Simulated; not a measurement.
Method: DFT PBE, scalar-relativistic, plane waves, PAW. All cells share a 420 eV cutoff and Γ-centred k meshes spaced at most about 0.3 Å⁻¹ (about 0.25 or finer for metals, 2π included). No spin polarisation.

These are static total energies at zero pressure.

Two forms of Ta2PbO3 were relaxed alike.

A.

```
Ta Pb O
1.0
     3.64911    0.00000    0.00000
    -1.82456    3.16022    0.00000
     0.00000    0.00000    7.66945
Ta Pb O
2 1 3
Direct
  0.66667 0.33333 0.61659
  0.33333 0.66667 0.38341
  0.00000 0.00000 0.00000
  0.66667 0.33333 0.33446
  0.33333 0.66667 0.66554
  0.00000 0.00000 0.50000
```

B.

```
Ta Pb O
1.0
     1.80360    1.04131    7.99777
    -1.80360    1.04131    7.99777
     0.00000   -2.08262    7.99777
Ta Pb O
2 1 3
Direct
  0.37291 0.37291 0.37291
  0.62709 0.62709 0.62709
  0.50000 0.50000 0.50000
  0.27877 0.27877 0.27877
  0.72123 0.72123 0.72123
  0.00000 0.00000 0.00000
```

Question: Which form is favoured at zero pressure, and by what margin per atom?

Answer: B is lower, by 67 meV/atom. A has space group P-3m1 (No. 164), 14.7 Å³/atom and no gap on its mesh; B has space group R-3m (No. 166), 15.0 Å³/atom and no gap. Counting O atoms around Pb and Ta (those within 1.25 times the shortest such distance or 1.15 times the sum of covalent radii; a plus sign parts nearer from farther groups; the shortest distance is added where it is long for a bond), A has Ta 7, Pb 6+2 from 3.3 Å and B has Ta 7, Pb 6 from 3.4 Å. In A, Ta is surrounded by 7 O at 2.14–2.29 Å, 3 Ta at 2.76 Å and 3 Pb at 3.62 Å; around Pb lie 6 O at 3.32 Å, 6 Ta at 3.62 Å and 6 Pb at 3.65 Å; O on a site of symmetry 3m is surrounded by 4 Ta at 2.14–2.16 Å, 3 O at 2.46 Å, 3 O at 3.30 Å and 3 Pb at 3.32 Å; 1 more site not described. In B, around Ta lie 3 O at 2.11 Å, 4 O at 2.26–2.29 Å, 3 Ta at 2.82 Å and 1 Pb at 3.05 Å; Pb has 2 Ta at 3.05 Å, 6 O at 3.40 Å and 6 Pb at 3.61 Å; O on a site of symmetry 3m has 3 Ta at 2.11 Å, 1 Ta at 2.26 Å, 3 O at 2.46 Å, 3 O at 3.35 Å and 3 Pb at 3.40 Å; 1 more site not described. Origin: A, invented; B, invented, then shaken at random and relaxed again. The lowest form computed isn't among them: it has space group Pm (No. 6), 14.7 Å³/atom and lies 53 meV/atom below the best shown.

Spin–orbit coupling, which can matter for Pb and Ta, is left out. Cells relaxed within their symmetry can be saddle points. Some candidate types were left out of the draw beforehand, so a known form may be missing.
